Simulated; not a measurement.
# RuN: convergence with LAPW's basis error target

Aim: hold RuN and all else fixed and vary LAPW's basis error target, to see how far energy and properties move.

Program: an electronic-structure code. Level of theory: DFT, PBE, all-electron LAPW, scalar-relativistic. These are calculated values, not measurements.

1 further run of the same task is left out (set aside as unsound or not needed).

## (1) Starting point

It takes space group Fm-3m (No. 225, cubic). Conventional cell: a = 4.305 Å, b = 4.305 Å, c = 4.305 Å, α = 90.00°, β = 90.00°, γ = 90.00°. Around Ru (site symmetry m-3m) lie 6 N at 2.15 Å. N (site symmetry m-3m) has 6 Ru at 2.15 Å as nearest neighbours.

As a file:

```xyz
2
Lattice="0.0000 2.1526 2.1526 2.1526 0.0000 2.1526 2.1526 2.1526 0.0000" Properties=species:S:1:pos:R:3 pbc="T T T"
Ru    0.0000    0.0000    0.0000
N     2.1526    2.1526    2.1526
```

The cell was relaxed by PAW from a hypothetical start (rocksalt type); it needn't be the stable phase of this composition.

Atoms are numbered in the order of the input: Ru1, N2.

## (2) With basis error target 0.03 eV/atom

input.yaml reads:

```yaml
crystal:
  lattice:
    - [0.0, 2.1526259986, 2.1526259986]
    - [2.1526259986, 0.0, 2.1526259986]
    - [2.1526259986, 2.1526259986, 0.0]
  atoms:
    - { symbol: Ru, position: [0.0, 0.0, 0.0] }
    - { symbol: "N", position: [0.5, 0.5, 0.5] }
kpoints:
  mp_grid: { grid: [14, 14, 14] }
scf:
  occupations: { method: fermi_dirac, width: 0.08 }
hamiltonian:
  xc: pbe
  pseudopotentials: { kind: all_electron, lapw: { basis_error: 0.03 } }
output:
  forces: true
  stress: true
  eigenvalues: true
```

The log of the run, shortened:

```text
LAPW: plane waves up to 7.704 Å⁻¹, error target 3.0e-2 eV per atom; small_component_spin mean_spin; N in spheres of 0.931 Å, 7 of its electrons in bands, Dirac shells []; Ru in spheres of 1.222 Å, 26 of its electrons in bands, Dirac shells []
[...]
Pseudopotentials: kind: all_electron
Pseudopotential: Ru, LAPW, valence charge 26, Koelling and Harmon's equation, gaussian nucleus
Pseudopotential: N, LAPW, valence charge 7, Koelling and Harmon's equation, gaussian nucleus
Functional definition: PBE
[...]
Crystal: 2 atoms, lattice volume = 19.950 Å³
Basis set: ecut = 226.13462103376318 eV, 169 PW (Γ), exchange–correlation at level 2
Bands: 21, of which v1, the nominal top of the filled ones, is band 17 counted from 1 (16 counted from 0)
Symmetry: 48 space group operations
Space group: Fm-3m (ITA 225), of the structure as read, at distance tolerance 2.7e-5 Å
k-points: 104 of 2744
[...]
SCF iter   1: F=—  HF=-124785.791013 eV  |F-HF|=—  |Δ(HF+E_count)|=         —  Δρ=1.60e-1  dr2=5.96e0  ethr=1.81e-2  ⟨swp⟩=2.0  Hψ=14712  notcnv=0
[...]
SCF iter  11: F=-124783.487611 eV  HF=-124783.487611 eV  |F-HF|=5.02e-9  |Δ(HF+E_count)|=   3.12e-8  Δρ=3.51e-6  dr2=2.95e-9  ethr=3.30e-10  ⟨swp⟩=2.0  Hψ=6497  notcnv=0
[...]
SCF converged after 11 iterations
Free energy (F): -124783.487611 eV
[...]
E sigma→0 (E₀):  -124783.450870 eV
Entropy (-TS):   -0.073483 eV (-36.741 meV/atom)
Fermi energy:    21.787141 eV
[...]
--- Forces (eV/Å), atoms counted from 1 ---
  atom   1  Ru    -0.00000000     0.00000000     0.00000000
  atom   2  N      0.00000000    -0.00000000     0.00000000
[...]
--- Stress (GPa, compression-positive) ---
       -0.030663      -0.000000      -0.000000
       -0.000000      -0.030663       0.000000
       -0.000000       0.000000      -0.030663
  P = ⅓ Tr σ = -0.0307 GPa (-0.307 kbar)
--- Band table (eV; the first three rows and the last of 104) ---
  k-point 0: bands = ["-356.5339", "-248.2769", "-248.2769", "-248.1932", "-248.1932", "-248.1932", "-51.5669", "-21.4421", "-21.4421", "-21.4421", "4.2925", "18.6835", "18.6835", "18.6835", "19.2463", "19.2463", "19.2463", "19.7206", "19.7206", "25.8670", "34.1909"]
[...]
```

It took 10 s on 1 thread, shared host.

Read from it: pressure -0.03 GPa; no gap.

## (3) With basis error target 0.01 eV/atom

input.yaml, as its differences from that of step 2:

```diff
@@ -14,3 +14,3 @@
   xc: pbe
-  pseudopotentials: { kind: all_electron, lapw: { basis_error: 0.03 } }
+  pseudopotentials: { kind: all_electron, lapw: { basis_error: 0.01 } }
 output:
```

The log of the run, shortened:

```text
LAPW: plane waves up to 8.302 Å⁻¹, error target 1.0e-2 eV per atom; small_component_spin mean_spin; N in spheres of 0.938 Å, 7 of its electrons in bands, Dirac shells []; Ru in spheres of 1.215 Å, 26 of its electrons in bands, Dirac shells []
[...]
[... 4 set-up lines as earlier in the session ...]
[...]
Crystal: 2 atoms, lattice volume = 19.950 Å³
Basis set: ecut = 262.58500143030955 eV, 181 PW (Γ), exchange–correlation at level 2
Bands: 21, of which v1, the nominal top of the filled ones, is band 17 counted from 1 (16 counted from 0)
[... 2 set-up lines as earlier in the session ...]
k-points: 104 of 2744
[...]
the basis was enlarged: its passes take 104.5 KiB over the memory plan, 1 of 1 planned eigensolver slots
[...]
SCF iter  11: F=-124783.499069 eV  HF=-124783.499069 eV  |F-HF|=4.90e-9  |Δ(HF+E_count)|=   2.85e-8  Δρ=3.33e-6  dr2=2.65e-9  ethr=3.12e-10  ⟨swp⟩=2.0  Hψ=6497  notcnv=0
[...]
SCF converged after 11 iterations
Free energy (F): -124783.499069 eV
[...]
E sigma→0 (E₀):  -124783.462325 eV
Entropy (-TS):   -0.073488 eV (-36.744 meV/atom)
Fermi energy:    21.786382 eV
[...]
--- Forces (eV/Å), atoms counted from 1 ---
  atom   1  Ru    -0.00000000     0.00000000     0.00000000
  atom   2  N      0.00000000     0.00000000     0.00000000
[...]
--- Stress (GPa, compression-positive) ---
       -0.056914      -0.000000       0.000000
       -0.000000      -0.056914      -0.000000
        0.000000      -0.000000      -0.056914
  P = ⅓ Tr σ = -0.0569 GPa (-0.569 kbar)
--- Band table (eV; the first three rows and the last of 104) ---
[... band rows left out ...]
[...]
```

It took 12 s on 1 thread, shared host.

This run gives: pressure -0.06 GPa; no gap.

## (4) With basis error target 0.003 eV/atom

input.yaml, as its differences from that of step 3:

```diff
@@ -14,3 +14,3 @@
   xc: pbe
-  pseudopotentials: { kind: all_electron, lapw: { basis_error: 0.01 } }
+  pseudopotentials: { kind: all_electron, lapw: { basis_error: 0.003 } }
 output:
```

The log of the run, shortened:

```text
LAPW: plane waves up to 8.944 Å⁻¹, error target 3.0e-3 eV per atom; small_component_spin mean_spin; N in spheres of 0.945 Å, 7 of its electrons in bands, Dirac shells []; Ru in spheres of 1.208 Å, 32 of its electrons in bands, Dirac shells []
[...]
[... 1 set-up line as earlier in the session ...]
Pseudopotential: Ru, LAPW, valence charge 32, Koelling and Harmon's equation, gaussian nucleus
[... 2 set-up lines as earlier in the session ...]
[...]
Crystal: 2 atoms, lattice volume = 19.950 Å³
Basis set: ecut = 304.7907248765545 eV, 259 PW (Γ), exchange–correlation at level 2
Bands: 24, of which v1, the nominal top of the filled ones, is band 20 counted from 1 (19 counted from 0)
[... 2 set-up lines as earlier in the session ...]
k-points: 104 of 2744
[...]
the basis was enlarged: its passes take 295.7 KiB over the memory plan, 1 of 1 planned eigensolver slots
[...]
SCF iter  11: F=-124783.502998 eV  HF=-124783.502998 eV  |F-HF|=7.07e-9  |Δ(HF+E_count)|=   3.56e-8  Δρ=4.01e-6  dr2=3.83e-9  ethr=3.49e-10  ⟨swp⟩=2.0  Hψ=7433  notcnv=0
[...]
SCF converged after 11 iterations
Free energy (F): -124783.502998 eV
[...]
E sigma→0 (E₀):  -124783.466253 eV
Entropy (-TS):   -0.073491 eV (-36.745 meV/atom)
Fermi energy:    21.786160 eV
[...]
--- Forces (eV/Å), atoms counted from 1 ---
  atom   1  Ru    -0.00000000    -0.00000000     0.00000000
  atom   2  N      0.00000000    -0.00000000    -0.00000000
[...]
--- Stress (GPa, compression-positive) ---
       -0.066180      -0.000000       0.000000
       -0.000000      -0.066180       0.000000
        0.000000       0.000000      -0.066180
  P = ⅓ Tr σ = -0.0662 GPa (-0.662 kbar)
--- Band table (eV; the first three rows and the last of 104) ---
[... band rows left out ...]
[...]
```

Wall time 16 s (1 thread, shared host).

In short: pressure -0.07 GPa; no gap.

## (5) With basis error target 0.0001 eV/atom

input.yaml, as its differences from that of step 4:

```diff
@@ -14,3 +14,3 @@
   xc: pbe
-  pseudopotentials: { kind: all_electron, lapw: { basis_error: 0.003 } }
+  pseudopotentials: { kind: all_electron, lapw: { basis_error: 0.0001 } }
 output:
```

The log of the run, shortened:

```text
LAPW: plane waves up to 10.707 Å⁻¹, error target 1.0e-4 eV per atom; small_component_spin mean_spin; N in spheres of 0.962 Å, 7 of its electrons in bands, Dirac shells []; Ru in spheres of 1.191 Å, 34 of its electrons in bands, Dirac shells []
[...]
[... 1 set-up line as earlier in the session ...]
Pseudopotential: Ru, LAPW, valence charge 34, Koelling and Harmon's equation, gaussian nucleus
[... 2 set-up lines as earlier in the session ...]
[...]
Crystal: 2 atoms, lattice volume = 19.950 Å³
Basis set: ecut = 436.7454691605587 eV, 411 PW (Γ), exchange–correlation at level 2
Bands: 25, of which v1, the nominal top of the filled ones, is band 21 counted from 1 (20 counted from 0)
[... 2 set-up lines as earlier in the session ...]
k-points: 104 of 2744
[...]
the basis was enlarged: its passes take 1.3 MiB over the memory plan, 1 of 1 planned eigensolver slots
[...]
SCF iter  11: F=-124783.504672 eV  HF=-124783.504672 eV  |F-HF|=3.30e-9  |Δ(HF+E_count)|=   2.17e-8  Δρ=2.89e-6  dr2=1.97e-9  ethr=2.14e-10  ⟨swp⟩=2.0  Hψ=7745  notcnv=0
[...]
SCF converged after 11 iterations
Free energy (F): -124783.504672 eV
[...]
E sigma→0 (E₀):  -124783.467927 eV
Entropy (-TS):   -0.073490 eV (-36.745 meV/atom)
Fermi energy:    21.786032 eV
[...]
--- Forces (eV/Å), atoms counted from 1 ---
  atom   1  Ru     0.00000000    -0.00000000    -0.00000000
  atom   2  N      0.00000000    -0.00000000     0.00000000
[...]
--- Stress (GPa, compression-positive) ---
       -0.068453       0.000000       0.000000
        0.000000      -0.068453      -0.000000
        0.000000      -0.000000      -0.068453
  P = ⅓ Tr σ = -0.0685 GPa (-0.685 kbar)
--- Band table (eV; the first three rows and the last of 104) ---
[... band rows left out ...]
[...]
```

Run time: 32 s. Hardware: 1 thread, shared host.

Read from it: pressure -0.07 GPa; no gap.

## (6) All runs together

| basis error target (eV/atom) | energy from the last row (meV/atom) | pressure (GPa) | SCF cycles, all passes | time |
| --- | --- | --- | --- | --- |
| 0.03 | 8.53 | -0.03 | 11 | 10 s |
| 0.01 | 2.80 | -0.06 | 11 | 12 s |
| 0.003 | 0.84 | -0.07 | 11 | 16 s |
| 0.0001 | 0.00 | -0.07 | 11 | 32 s |

Energies are those extrapolated to zero smearing.

## (7) Results

| quantity | value |
| --- | --- |
| energy error of the loosest run (LAPW) | 8.5 meV/atom |
| within 1 meV/atom from | basis error target 0.003 |
| pressure, lowest to highest (LAPW) | -0.07 to -0.03 GPa |

**Reading.** At the loosest setting in the table the energy misses the tightest run by 8.5 meV/atom; from basis error target 0.003 on, all lie within 1 meV/atom of it. The energy falls at every step, as a growing basis should make it. The pressure spans 0.04 GPa (LAPW). The tightest run took 32 s against 10 s for the loosest. RuN has an odd count of electrons, so a run without spin can force a false metal and spoil its energy.
